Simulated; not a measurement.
## In2Se3, before and after

The cell of In2Se3 is invented: random cell by space group and Wyckoff sites (Pmmm, No. 47). Its size is a rough estimate.

start:

Space group Pmmm (No. 47). a = 3.890 Å, b = 5.387 Å, c = 6.585 Å, α = 90.00°, β = 90.00°, γ = 90.00°
```csv
atom,site,symmetry,x,y,z
In,1d,mmm,0.5000,0.0000,0.5000
In,1c,mmm,0.0000,0.0000,0.5000
Se,2s,mm2,0.5000,0.0000,0.2019
Se,1a,mmm,0.0000,0.0000,0.0000
```

Theory: DFT PBE, scalar-relativistic, plane waves, PAW. Cutoff 420 eV, Gaussian smearing, Γ-centred meshes. Cell and atoms relax first on a coarse mesh and then on a finer one. In between, the cell is made exact in the group found at 0.06 Å. In metals the finer mesh still leaves noise of several meV/atom or more. The steps can't lower the symmetry of their start. No spin polarisation.

end:

Space group Pmmm (No. 47). a = 2.847 Å, b = 5.936 Å, c = 8.318 Å, α = 90.00°, β = 90.00°, γ = 90.00°
```
atom  site  symmetry       x       y       z
  In    1g       mmm  0.0000  0.5000  0.5000
  In    1c       mmm  0.0000  0.0000  0.5000
  Se    2r       mm2  0.0000  0.5000  0.1720
  Se    1a       mmm  0.0000  0.0000  0.0000
```

The symmetry stays Pmmm (No. 47). The volume per atom grows by 1.9 %, from 27.6 to 28.1 Å³. The shortest distance goes from 1.94 Å (In–In) to 2.73 Å (In–Se). The energy falls by about 4.8 eV/atom (the start's value is from the coarse mesh). The end is written in a standard setting, so origin, axes and order of atoms can differ from the start's.

```yaml
Volume_per_atom: 28.11 Å³
Density: 5.51 g/cm³
Formation_energy: +0.28 eV/atom
Gap_on_the_14×6×6_mesh_of_the_5-atom_cell: 0 eV (a metal)
```

Formation energies are uncorrected and refer to the elements' standard structures at the same level. The separate elements lie lower, so it is unstable against them.

The last run used Gaussian smearing of 0.10 eV. The cell is a metal run without spin; a magnetic state may lie lower. The reference form of Se is held partly by dispersion forces, which this level lacks. Symmetry constrained the relaxation, so the result can be a saddle point. In all, the 4 runs took 11 min on 1 thread of Intel(R) Xeon(R) Platinum 8223CL CPU @ 3.00GHz (Skylake/Cascade Lake) (shared host). Another cell of In2Se3 relaxed alike, in P6/mmm, lies 201 meV/atom lower, so this cell isn't the stable form at this level.
